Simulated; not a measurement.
**KAuF4 at a changed volume: ³⁹K NMR of the central transition**

Cell: an entry of the Crystallography Open Database (COD), relaxed with PBE at fixed cell and then changed (volume scaled by 0.95).

```cif
data_KAuF4
_symmetry_space_group_name_H-M 'I4/mcm'
_symmetry_Int_Tables_number 140
_cell_length_a 5.8885
_cell_length_b 5.8885
_cell_length_c 11.1871
_cell_angle_alpha 90.000
_cell_angle_beta 90.000
_cell_angle_gamma 90.000
loop_
_atom_site_label
_atom_site_type_symbol
_atom_site_symmetry_multiplicity
_atom_site_Wyckoff_symbol
_atom_site_fract_x
_atom_site_fract_y
_atom_site_fract_z
K K 4 a 0.0000 0.0000 0.2500
Au Au 4 d 0.0000 0.5000 0.0000
F F 16 l 0.1638 0.6638 0.1199
```

One atom of each set is listed; the run and its k-mesh use a cell of 12 atoms with edges of 6.97, 6.97, 6.97 Å.

The numbers come from a DFT calculation (PBE, plane waves and PAW, scalar-relativistic, 420 eV cutoff, Γ-centred 5×5×5 k-points, Fermi–Dirac smearing 0.02 eV).

³⁹K has I = 3/2 and Q = 60.30 mb (Pyykkö 2018); at 7.05 T its Larmor frequency is ν₀ = 14.0 MHz. Only the quadrupole interaction is simulated: positions count from each site's isotropic chemical shift, and J coupling is left out, as are shift anisotropy and dipolar coupling, which fast spinning averages.

**Question.** Give C_Q, η, the quadrupolar product P_Q = |C_Q|(1 + η²/3)^½, the second-order isotropic shift and the breadth of the pattern (fast magic-angle spinning) for each K site.

**Answer.** 

| site | first shell | C_Q (MHz) | η | P_Q (MHz) | δ_QIS (ppm) | breadth (kHz) |
| --- | --- | --- | --- | --- | --- | --- |
| K | 8 F at 2.64 Å | 0.368 | 0.00 | 0.368 | -17.2 | 0.518 |

δ_QIS = −(ν_Q²/30ν₀²)[I(I+1) − 3/4](1 + η²/3) × 10⁶ ppm with ν_Q = 3|C_Q|/[2I(2I−1)]; it falls as 1/B₀² in ppm, and the breadth as 1/B₀ in kHz.

An axis of threefold or higher order runs through K, so V_zz lies along it and η is zero.

At this changed cell the PBE pressure is 7 GPa. The atoms aren't relaxed in the changed cell (largest force 0.7 eV/Å).

Hardware: 1 thread of Arm Neoverse V1 (aarch64; 8 cores open to the job, memory cap 3.0 GiB, no GPU), a shared host with a load of 0.4 a core. Wall time 20 s, CPU time 20 s, peak memory 0.61 GiB.
